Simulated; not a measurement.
Structure: an ordered 8-atom cell of B2AsN on the zincblende lattice (Pmn2_1), at its r2SCAN minimum. It is orthorhombic, Pmn2_1 (No. 31); conventional cell a = 3.017 Å, b = 6.047 Å, c = 4.155 Å, 9.48 Å³ an atom. N has 4 B at 1.57–1.79 Å; B has 3 N at 1.59–1.79 Å and 1 As at 2.05 Å; As has 4 B at 1.97–2.06 Å; B has 1 N at 1.57 Å and 3 As at 1.97–2.06 Å.

The questions ask for values computed with an electronic-structure code on this geometry. No magnetic order. The prototype was imposed, so other structures may be more stable.

Given (8×4×6 mesh): The PBE gap is indirect, 0.16 eV (Y to Γ), below the direct gap of 0.29 eV at Γ.

**Question.** How does the gap change from PBE to PBE+SOC (8×4×6)?

**Answer.** The PBE+SOC gap is indirect, 0.16 eV (Y to k = (0, 0, -0.003)), below the direct gap of 0.30 eV at Γ. The gap differs by 0.00 eV from PBE's.

**Question.** How does the gap change from PBE to HSE06 (6×4×4)?

**Answer.** With HSE06 the valence top lies at Y and the conduction bottom at Γ, 0.87 eV higher; the smallest vertical gap, at Γ, is 1.03 eV. The gap differs by +0.71 eV from PBE's.

**Question.** What does PBE0 give for the gap (6×4×4 mesh)?

**Answer.** With PBE0 the valence top lies at Y and the conduction bottom at Γ, 1.58 eV higher; the smallest vertical gap, at Γ, is 1.73 eV. The gap differs by +1.42 eV from PBE's.

Only the levels marked +SOC include spin-orbit coupling.

Coordinates of k points refer to the reciprocal vectors of the primitive cell of the runs.

The meshes of the hybrids are coarse, so their gaps aren't converged to the digits shown.

Small gaps with spin-orbit coupling can be splittings of inverted bands, not the fundamental gap; semilocal functionals often invert bands that the real crystal keeps in order.

Timing: 6 timed runs behind this (inputs of 8 atoms) needed 7.8 s to 1.8 min of wall time each (median 36 s), on 4 threads of Arm Neoverse V1. For example: PBE band structure, 7.8 s; PBE relaxation, 36 s; r2SCAN relaxation, 37 s; HSE06 single point, 1.7 min; PBE0 single point, 1.8 min. Launch command: `dft run input.yaml --threads 4 --pin off --max-ram 6451MiB --backend cpu --events-out ev --progress --plain --runs-dir out`. Each time covers all that its run computed. The hosts were shared with other jobs. The program was a development build.
